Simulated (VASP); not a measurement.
The system is ZnCdSe2.

```
CELL_PARAMETERS angstrom
4.15000 0.00000 0.00000
-2.07500 3.59401 0.00000
0.00000 0.00000 6.77000
ATOMIC_POSITIONS crystal
Zn 0.00000 0.00000 0.00000
Cd 0.33333 0.66667 0.50000
Se 0.00000 0.00000 0.37500
Se 0.33333 0.66667 0.87500
```

The cell was built by a generator and needn't be a form met in nature.

```yaml
Program: VASP 6.6.1
Task: relaxation of cell and atoms
Functional: PBE
Potentials_or_basis: VASP PAW PBE potentials, release 64 (Zn, Cd, Se)
Cutoff: 520 eV
k_mesh: 4 × 4 × 3
Occupations: gaussian, width 0.15 eV
Spin: no spin polarisation
```

At the start: pressure 4.3 GPa; volume 25.24 Å³/atom.

Task: Where does the relaxation end?

Result: Over 18 steps the energy falls by 53.3 meV/atom and the volume is 26.77 Å³/atom (+6.0 %); space group P3m1 (No. 156, to 0.05 Å).

The path:
```
step  energy change (eV)  largest force (eV/Å)  pressure (GPa)  volume (Å³)
   1              0.0000                1.2454            4.26       100.98
   2             -0.1675                0.4782           -1.18       111.11
   3             -0.1700                0.5440           -1.07       110.13
   4             -0.1701                0.5649           -0.74       109.82
   5             -0.1978                0.3291           -0.25       108.47
   6             -0.2068                0.1586           -0.10       107.61
   7             -0.2021                0.2678            0.88       105.92
   8             -0.2087                0.1414           -0.03       107.05
   9             -0.2087                0.1598            0.18       106.90
  10             -0.2087                0.1446            0.23       106.96
  11             -0.2119                0.0982           -0.03       107.39
  12             -0.2121                0.0923           -0.49       107.58
  13             -0.2126                0.0991           -0.08       107.11
  14             -0.2126                0.0964           -0.34       107.31
  15             -0.2126                0.1024            0.20       107.13
  16             -0.2126                0.1017            0.01       107.22
  17             -0.2126                0.0974           -0.11       107.26
  18             -0.2131                0.0624            0.23       107.07
```

Final structure:
```
Zn Cd Se
1.0
     4.22349    0.00000    0.00000
    -2.11175    3.65765    0.00000
     0.00000    0.00000    6.93114
Zn Cd Se
1 1 2
Cartesian
  0.0000 0.0000 6.9222
  0.0000 2.4384 3.4918
  0.0000 0.0000 2.4677
  0.0000 2.4384 6.1788
```

Caveat: the k mesh is coarse (spacing up to 0.44 Å⁻¹), so the values aren't converged.

The PBE cell relaxation behind this (4 atoms in its input) took 48 s on one MPI rank of AMD EPYC 9R45 (Zen 5). Launch command: `mpirun -np 1 vasp_std > vasp.out`. The host was shared with other jobs.
